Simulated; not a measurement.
Kick test of a cell of Li3GeN

The cell was found from a structure generator's guess, not taken from experiment.

These are results of DFT PBE, scalar-relativistic, plane waves, PAW, not measurements. Settings: cutoff 420 eV, Γ-centred mesh 10×10×4 on the computed 10-atom cell, Gaussian smearing of 0.10 eV; no spin polarisation.

The cell below (10 atoms, space group C2/m (No. 12)) is relaxed within its symmetry.

```xyz
10
Lattice="4.9696 -1.5314 0.0153 4.9696 1.5314 0.0153 -2.0385 0.0000 8.5505" Properties=species:S:1:pos:R:3 pbc="T T T"
Li    8.7372    0.0000    2.3872
Li    4.1239    0.0000    8.3814
Li    2.4838    0.0000    4.7552
Li    3.7768    0.0000    0.1997
Li   -0.8365    0.0000    6.1939
Li    5.4169    0.0000    3.8259
Ge    1.4316    0.0000    1.9178
Ge    6.4692    0.0000    6.6633
N     2.7659    0.0000    6.8086
N     5.1349    0.0000    1.7725
```

For the test it was strained at random (σ = 1.5 % a component), the atoms were moved at random (σ = 0.10 Å), and all was relaxed again on a coarse 8×8×4 mesh (in the run’s order of axes) with 0.20 eV smearing, with no symmetry imposed.

Q: Is the structure stable against such a distortion?

A: It returns, within 1 meV/atom of the unmoved cell on that mesh and with the same symmetry when read at 0.1 Å. So it is stable against the distortions that fit this cell and that this random move excites. Modes that don't fit the cell aren't tested.

Wall times with 10 atoms in the input, where recorded: PBE single point, 14 s; PBE cell relaxation (2 runs), 3.1 to 3.9 min each. They ran on one thread of Intel Xeon 6975P-C (Granite Rapids). The times give a sense of scale, and aren't a controlled comparison. The hosts were shared, so the times are rough. The program was a development build.
